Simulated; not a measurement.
Level of theory: DFT PBE+D3(BJ), scalar-relativistic, plane waves, PAW. Cutoff 420 eV, Γ-centred 18×18×18 mesh (3-atom cell), Gaussian smearing of 0.10 eV, no spin polarisation.

Energies over the elements count from the elements' standard structures at the same level, with no fitted energy shifts. The references include black phosphorus.

Q: Find a candidate trigonal metal with formula MoP2, with a formation energy near −0.11 eV/atom and a density near 5.5 g/cm³, in a cell of 3 atoms.

A: MoP2, space group R-3m (No. 166). Around Mo lie 6 P at 2.45 Å and 6 Mo at 3.03 Å; around P lie 3 Mo at 2.45 Å.

```
Mo P
1.0
     1.51584    0.87517    5.97384
    -1.51584    0.87517    5.97384
     0.00000   -1.75034    5.97384
Mo P
1 2
Direct
  0.00000 0.00000 0.00000
  0.76199 0.76199 0.76199
  0.23801 0.23801 0.23801
```

* Volume per atom: 15.9 Å³
* Density: 5.5 g/cm³
* Formation energy: −0.11 eV/atom
* Gap on the 18×18×18 mesh of the 3-atom cell: 0 eV (a metal)

The cell was found from a structure generator's guess, not taken from experiment. Other answers may fit too; this one was computed.

Symmetry constrained the relaxation, so the result can be a saddle point.

Wall times with 3 atoms in the input, where recorded: PBE+D3(BJ) single point, 3.1 s; PBE+D3(BJ) cell relaxation (2 runs), 23 s to 3.3 min each. They ran on one thread of Intel Xeon Platinum 8175M (Skylake/Cascade Lake). This isn't a like-for-like benchmark. The hosts were shared with other jobs. The program was a development build.
